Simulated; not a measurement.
A crystal relaxed with r2SCAN in a plane-wave code has space group P3m1 (No. 156) and a = 4.032 Å, c = 9.920 Å.

```
atom  site       x       y       z
  Xx    1a  0.0000  0.0000  0.0112
  Xx    1b  0.3333  0.6667  0.3235
  Sb    1c  0.6667  0.3333  0.6633
  Al    1b  0.3333  0.6667  0.0838
  Al    1c  0.6667  0.3333  0.3960
  Al    1a  0.0000  0.0000  0.7723
```

With r2SCAN the valence top lies at Γ and the conduction bottom at M, 0.59 eV higher; the smallest vertical gap, at Γ, is 1.23 eV. HSE06 gives an indirect gap of 0.88 eV, from Γ to M; the least direct gap is 1.49 eV at Γ. Meshes: r2SCAN 12×12×4, HSE06 6×6×2. r2SCAN's ε∞ is 8.4 along all three axes, to this precision.

Task: Which element is Xx?
A. As
B. N
C. Bi
D. P

Result: D. Xx is P: Al3SbP2, ordered on the zincblende lattice (P3m1) with 6 atoms a cell. Around P lie 4 Al at 2.37–2.44 Å; around P lie 4 Al at 2.38–2.44 Å; around Sb lie 4 Al at 2.57–2.65 Å; around Al lie 4 P at 2.38–2.44 Å; around Al lie 3 P at 2.44 Å and 1 Sb at 2.65 Å; around Al lie 1 P at 2.37 Å and 3 Sb at 2.57 Å.

All values are calculated for a non-magnetic cell, which may be hypothetical.

Spin-orbit coupling is left out, which matters wherever the heavy atoms make up the band edges.

The meshes of the hybrids are coarse, so their gaps aren't converged to the digits shown.

Timing: 7 timed runs behind this (inputs of 6 atoms) took 8.9 s to 3.4 min of wall time each (median 40 s), on 4 threads of Arm Neoverse V2. Among them: r2SCAN relaxation, 11 s; r2SCAN single point, 13 s; HSE06 single point, 73 s. This isn't a like-for-like benchmark. The hosts were shared with other jobs. The program was a development build.
